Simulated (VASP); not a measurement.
# Sn, energy and pressure at two fixed cells: which settings are enough?

Sn, R-3m (no. 166), 2 atoms in the cell. PW86R exchange with PBE correlation; PAW potentials Sn_d (PBE set). VASP 6.6.1.

Wanted: energy difference within 1 meV/atom; pressure within 0.1 GPa; forces within 0.005 eV/Å.

Second cell: the displaced cell, volume scaled by 1.03.

The series start from ENCUT (eV): 520; k mesh: 6 x 6 x 6; PREC and ADDGRID: Accurate; LASPH: yes; EDIFF (eV): 1e-7; ALGO and mixing: Normal; LREAL: no; GGA_COMPAT: no. Each series keeps the choices made before it, and each single choice may use up half of a tolerance. Times cover all steps of a run.

## ENCUT (eV)

| ENCUT (eV) | Energy difference (meV/atom) | Pressure (GPa) | Forces, largest deviation (eV/Å) | Time (s) |
|---|---|---|---|---|
| 300 | -33.8 | 5.81 | 0.0002 | 14 |
| 350 | -33.7 | 5.85 | 0.0002 | 15 |
| 400 | -33.7 | 6.11 | 0.0002 | 24 |
| 450 | -33.7 | 6.14 | 0.0002 | 16 |
| 520 | -33.7 | 6.09 | 0.0001 | 28 |
| 600 | -33.7 | 6.14 | 0.0001 | 40 |
| 700 | -33.6 | 6.13 | 0.0001 | 42 |
| 800 (reference) | -33.6 | 6.12 | 0.0000 | 59 |

Chosen: 400, the loosest value from which every tighter one stays within half of the tolerance.

The chosen value ran slower here than the next tighter one.

## k mesh

| k mesh | Energy difference (meV/atom) | Pressure (GPa) | Forces, largest deviation (eV/Å) | Time (s) |
|---|---|---|---|---|
| 3 x 3 x 3 | -44.6 | 7.94 | 0.1679 | 9.7 |
| 5 x 5 x 5 | -34.4 | 6.24 | 0.0153 | 17 |
| 6 x 6 x 6 | -33.7 | 6.11 | 0.0012 | 24 |
| 8 x 8 x 8 | -33.3 | 6.06 | 0.0052 | 35 |
| 10 x 10 x 10 | -33.6 | 6.09 | 0.0026 | 54 |
| 13 x 13 x 13 (reference) | -33.5 | 6.09 | 0.0000 | 115 |

Chosen: 13 x 13 x 13; the next looser run is off by more than half of the tolerance, so convergence isn't shown beyond this value.

## PREC and ADDGRID

| PREC and ADDGRID | Energy difference (meV/atom) | Pressure (GPa) | Forces, largest deviation (eV/Å) |
|---|---|---|---|
| Low | -33.3 | 6.05 | 0.0017 |
| Normal | -33.5 | 6.08 | 0.0002 |
| Accurate | -33.5 | 6.09 | 0.0000 |
| Accurate, ADDGRID (reference) | -33.5 | 6.08 | 0.0000 |

Chosen: Low.

## LASPH

| LASPH | Energy difference (meV/atom) | Pressure (GPa) | Forces, largest deviation (eV/Å) | Time (s) |
|---|---|---|---|---|
| no | -33.3 | 6.06 | 0.0001 | 38 |
| yes (reference) | -33.3 | 6.05 | 0.0000 | 48 |

Chosen: no.

## EDIFF (eV)

| EDIFF (eV) | Energy difference (meV/atom) | Pressure (GPa) | Forces, largest deviation (eV/Å) | Time (s) |
|---|---|---|---|---|
| 0.0001 | -33.3 | 6.06 | 0.0002 | 28 |
| 1e-5 | -33.3 | 6.10 | 0.0000 | 30 |
| 1e-6 | -33.3 | 6.07 | 0.0000 | 32 |
| 1e-7 | -33.3 | 6.06 | 0.0000 | 38 |
| 1e-8 (reference) | -33.3 | 6.06 | 0.0000 | 41 |

Chosen: 0.0001.

## ALGO and mixing

| ALGO and mixing | Energy difference (meV/atom) | Pressure (GPa) | Forces, largest deviation (eV/Å) | Time (s) |
|---|---|---|---|---|
| Normal | -33.3 | 6.06 | 0.0000 | 28 |
| Fast | -33.3 | 6.10 | 0.0002 | 40 |
| All | -33.3 | 6.26 | 0.0001 | 38 |
| Damped, TIME 0.4 | -33.3 | 6.03 | 0.0001 | 38 |

Chosen: Normal; no other choice that stays within half of the tolerance saves 30 % of the time.

All of these runs have EDIFF = 0.0001, as chosen above, so part of the differences may be unfinished self-consistency or another electronic state.

## LREAL

| LREAL | Energy difference (meV/atom) | Pressure (GPa) | Forces, largest deviation (eV/Å) | Time (s) |
|---|---|---|---|---|
| no | -33.3 | 6.06 | 0.0000 | 28 |
| Auto | -39.9 | 4.74 | 0.0179 | 37 |

Chosen: no.

## GGA_COMPAT

| GGA_COMPAT | Energy difference (meV/atom) | Pressure (GPa) | Forces, largest deviation (eV/Å) | Time (s) |
|---|---|---|---|---|
| no | -33.3 | 6.06 | 0.0000 | 28 |
| yes | -33.0 | 6.00 | 0.0003 | 32 |

Chosen: no.

## All choices together

| Input | Energy difference (meV/atom) | Pressure (GPa) | Forces, largest deviation (eV/Å) |
|---|---|---|---|
| program defaults, coarse mesh (naive) | -45.5 | 7.53 | 0.1293 |
| chosen settings | -33.3 | 6.06 | 0.0015 |
| reference settings throughout | -33.5 | 6.10 | 0.0000 |

The chosen settings stay within the tolerance of the reference run, but the reference itself isn't shown to be converged in: k mesh.

Values of the reference run: Forces: 0.2597, 0.2597, 0.2597, -0.2597, -0.2597, -0.2597 eV/Å.

## The input

INCAR:
```
ALGO = Normal
EDIFF = 1E-4
ENCUT = 400
GGA = ML
GGA_COMPAT = F
ISIF = 2
ISMEAR = 1
KPAR = 2
LASPH = F
LCHARG = F
LREAL = F
LWAVE = F
NBANDS = 21
NELM = 150
PREC = Low
SIGMA = 0.1
```

KPOINTS:
```
Automatic mesh
0
Gamma
  13 13 13
  0 0 0
```

POSCAR.step1:
```
Sn
1.0
    0.0000000000      3.2653581772      3.2653581772
    3.2653581772      0.0000000000      3.2653581772
    3.2653581772      3.2653581772      0.0000000000
Sn
2
Direct
    0.7500000000      0.7500000000      0.7500000000
    0.5044640400      0.5044640400      0.5044640400
```

POSCAR.step2:
```
Sn
1.0
    0.0000000000      3.2333428000      3.2333428000
    3.2333428000      0.0000000000      3.2333428000
    3.2333428000      3.2333428000      0.0000000000
Sn
2
Direct
    0.7500000000      0.7500000000      0.7500000000
    0.5044640400      0.5044640400      0.5044640400
```

Commands (each step's output is kept before the next begins):
```
cat potpaw_PBE.64/Sn_d/POTCAR > POTCAR
cp POSCAR.step1 POSCAR
mpirun -np 2 vasp_std > vasp.out
rm WAVECAR CHG
cp POSCAR.step2 POSCAR
mpirun -np 2 vasp_std > vasp.out
```

Limits: One atom is displaced by 0.05 Å on purpose; pressure, forces and gap belong to that cell (POSCAR.step2), and the energy difference is that of POSCAR.step1 less this one; with a threshold this loose another algorithm can end at slightly other values.

The chosen input took VASP 6.6.1 28 s on 2 cores (Intel Xeon 6975P-C (Granite Rapids)), a shared host.

## An input that fails: cutoff far too low

It runs to its end, but against the unchanged starting input it is off by 86.6 meV/atom in the energy difference, 190.81 GPa in the pressure, 0.1258 eV/Å in the forces.

Changes against the starting input:
```
(all steps)
- ENCUT = 520
+ ENCUT = 150
```
